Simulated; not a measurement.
All numbers below come from DFT PBE, scalar-relativistic, plane waves, PAW. The screen uses 420 eV, coarse Γ-centred meshes (up to 0.6 Å⁻¹ on the start cell), Gaussian smearing of 0.2 eV, tolerances of 0.08 eV/Å and 0.8 GPa and 16 steps at most, with the symmetry of each start kept. No spin polarisation. Energies are free energies per atom, good to about 0.1 eV/atom between metallic cells, end volumes are rough, and groups of ends are read at 0.1 Å.

Two trial cells of RbAg4, not yet relaxed:

A.

```cif
data_structure
_symmetry_space_group_name_H-M 'P4/mmm'
_symmetry_Int_Tables_number 123
_cell_length_a 5.6000
_cell_length_b 5.6000
_cell_length_c 4.8000
_cell_angle_alpha 90.000
_cell_angle_beta 90.000
_cell_angle_gamma 90.000
_cell_volume 150.53
loop_
_atom_site_label
_atom_site_type_symbol
_atom_site_symmetry_multiplicity
_atom_site_Wyckoff_symbol
_atom_site_fract_x
_atom_site_fract_y
_atom_site_fract_z
_atom_site_occupancy
Rb1 Rb 1 a 0.00000 0.00000 0.00000 1
Ag1 Ag 4 k 0.25000 0.25000 0.50000 1
```

B.

```cif
data_structure
_symmetry_space_group_name_H-M 'P4/mmm'
_symmetry_Int_Tables_number 123
_cell_length_a 4.1709
_cell_length_b 4.1709
_cell_length_c 7.4907
_cell_angle_alpha 90.000
_cell_angle_beta 90.000
_cell_angle_gamma 90.000
_cell_volume 130.31
loop_
_atom_site_label
_atom_site_type_symbol
_atom_site_symmetry_multiplicity
_atom_site_Wyckoff_symbol
_atom_site_fract_x
_atom_site_fract_y
_atom_site_fract_z
_atom_site_occupancy
Rb1 Rb 1 d 0.50000 0.50000 0.50000 1
Ag1 Ag 4 j 0.75139 0.75139 0.00000 1
```

Question: Does the order of the two change on relaxation?

Answer: As given, A is lower by 3.73 eV/atom. Relaxed, both reach the same group and a like arrangement, but the cells still differ (a = 5.418 Å, c = 6.203 Å against a = 5.437 Å, c = 6.340 Å), so on their coarse meshes (3×3×4 and 4×4×2) they end as two strained forms of one type, 0.04 eV/atom apart, too close to order. A goes from P4/mmm at 30.1 Å³/atom to P4/mmm at 36.4 Å³/atom and gains 0.22 eV/atom. B goes from P4/mmm at 26.1 Å³/atom to P4/mmm at 37.5 Å³/atom and gains 3.91 eV/atom. The closest pair in A goes from Ag–Ag at 2.80 Å to Ag–Ag at 2.70 Å. The closest pair in B goes from Ag–Ag at 2.07 Å to Ag–Ag at 2.71 Å. At the end, in A: around Rb lie 8 Ag at 3.65 Å; Ag has 4 Ag at 2.70–2.72 Å and 2 Rb at 3.65 Å.

Cost: of two of the runs behind this (PBE cell relaxation; inputs of 5 atoms), the shorter took 46 s of wall time and the longer 57 s, on one thread of Intel Xeon Platinum 8259CL (Skylake/Cascade Lake). Launch command: `dft run input.yaml --threads 1 --pin off --max-ram 2560MiB --backend cpu --events-out ev --progress --plain --runs-dir out`. The hosts were shared, so the times are rough. The program was a development build.
